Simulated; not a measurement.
**A Be–Hf split interstitial in perovskite SrHfO3, 41 atoms, charge 0**

How does the host give way around this defect, and what happens to the levels at the gap? The levels of theory are PBEsol, HSE06 and r²SCAN.

Method: density functional theory, PAW datasets, plane waves.

## Step 1: Starting point

41 atoms (8 Sr, 8 Hf, 24 O, 1 Be); a = 8.211 Å, b = 8.211 Å, c = 8.211 Å, α = 90.00°, β = 90.00°, γ = 90.00°. All atoms were shaken off their sites by about 0.02 Å along each axis. Defect site 1: (0.250, 0.250, 0.250).

Steps to follow: (2) PBEsol relaxation at the single k point (¼, ¼, ¼), on 8 threads of Intel Xeon Platinum 8259CL at 2.50GHz; (3) HSE06 single point at the single k point (¼, ¼, ¼), on 8 threads of Intel Xeon Platinum 8259CL at 2.50GHz; (4) r²SCAN single point at the single k point (¼, ¼, ¼), on 8 threads of Intel Xeon Platinum 8259CL at 2.50GHz.

## Step 2: Relaxing the atoms with PBEsol

in.yaml reads:

```yaml
crystal:
  lattice:
    - [8.211132, 0.000000, 0.000000]
    - [0.000000, 8.211132, 0.000000]
    - [0.000000, 0.000000, 8.211132]
  atoms:
    - { symbol: Sr, position: [0.998139, 0.999483, 0.998544] }
    - { symbol: Sr, position: [0.001396, 0.997484, 0.497263] }
    - { symbol: Sr, position: [0.002739, 0.502055, 0.001465] }
    - { symbol: Sr, position: [0.996074, 0.496500, 0.498186] }
    - { symbol: Sr, position: [0.500039, 0.999180, 0.000029] }
    - { symbol: Sr, position: [0.497691, 0.001814, 0.498573] }
    - { symbol: Sr, position: [0.496732, 0.500879, 0.999886] }
    - { symbol: Sr, position: [0.499387, 0.501220, 0.501416] }
    - { symbol: Hf, position: [0.119238, 0.120145, 0.247869] }
    - { symbol: Hf, position: [0.249273, 0.246829, 0.750933] }
    - { symbol: Hf, position: [0.247170, 0.749215, 0.248244] }
    - { symbol: Hf, position: [0.251246, 0.747566, 0.751430] }
    - { symbol: Hf, position: [0.749934, 0.251329, 0.253201] }
    - { symbol: Hf, position: [0.752917, 0.248382, 0.752665] }
    - { symbol: Hf, position: [0.748783, 0.748015, 0.251557] }
    - { symbol: Hf, position: [0.750120, 0.749428, 0.752663] }
    - { symbol: O, position: [0.252577, 0.246990, 0.000692] }
    - { symbol: O, position: [0.251705, 0.248898, 0.503603] }
    - { symbol: O, position: [0.250909, 0.749800, 0.998964] }
    - { symbol: O, position: [0.247559, 0.749386, 0.502006] }
    - { symbol: O, position: [0.752388, 0.250498, 0.998453] }
    - { symbol: O, position: [0.753023, 0.249172, 0.497743] }
    - { symbol: O, position: [0.752601, 0.749268, 0.998607] }
    - { symbol: O, position: [0.751906, 0.746937, 0.499122] }
    - { symbol: O, position: [0.000765, 0.250222, 0.248588] }
    - { symbol: O, position: [0.997030, 0.251888, 0.746161] }
    - { symbol: O, position: [0.995362, 0.751258, 0.246779] }
    - { symbol: O, position: [0.003288, 0.756097, 0.749733] }
    - { symbol: O, position: [0.499739, 0.253080, 0.251866] }
    - { symbol: O, position: [0.498383, 0.252017, 0.746744] }
    - { symbol: O, position: [0.501850, 0.747003, 0.248300] }
    - { symbol: O, position: [0.499335, 0.749067, 0.753280] }
    - { symbol: O, position: [0.249244, 0.002722, 0.248312] }
    - { symbol: O, position: [0.256793, 0.999161, 0.750316] }
    - { symbol: O, position: [0.252120, 0.500002, 0.247722] }
    - { symbol: O, position: [0.249244, 0.498902, 0.745647] }
    - { symbol: O, position: [0.749258, 0.003534, 0.248953] }
    - { symbol: O, position: [0.745253, 0.003735, 0.750228] }
    - { symbol: O, position: [0.749541, 0.505738, 0.252331] }
    - { symbol: O, position: [0.753271, 0.500699, 0.748119] }
    - { symbol: Be, position: [0.379930, 0.380677, 0.248606] }
  symmetry: { detect: false }
kpoints:
  mp_grid: { grid: [1, 1, 1], shift: [0.25, 0.25, 0.25] }
hamiltonian:
  xc: pbesol
scf:
  occupations: { method: fermi_dirac, width: 0.01 }
relax:
  f_tol: 0.03
  max_steps: 80
  escape_saddle: false
  adjacent_minimum: "off"
output:
  forces: true
  eigenvalues: true
  populations: true
```

The run is started by

```
$ dft run in.yaml --threads 8 --pin off --max-ram 13300MiB --runs-dir r --events-out ev --progress --plain
```

After this run come: HSE06 on the final geometry; r²SCAN single point.

Before running it: what results should come out? Wanted: for each run, top filled to lowest empty.

**Answer**, as computed:

```
             level                     time  top filled to lowest empty (eV)
PBEsol, relaxation  2.1 min (8 CPU threads)                             0.89
             HSE06    2 min (8 CPU threads)                             1.87
            r²SCAN     17 s (8 CPU threads)                             1.22
```

| quantity | value |
| --- | --- |
| relaxation | 26 recorded steps, 26.70 eV gained |
| largest shift | 1.09 Å (O33) |

**What this shows.** The relaxation lowers the energy by 26.70 eV; the largest shift is 1.09 Å (O33). At the same k points, PBEsol gives a spacing 0.97 eV smaller and r²SCAN gives a spacing 0.65 eV smaller than the 1.87 eV of HSE06. In a defect cell this spacing can involve defect levels, so it need not be the gap. The HSE06 single point took about 7.1 times as long as the r²SCAN one on the same kind of device.
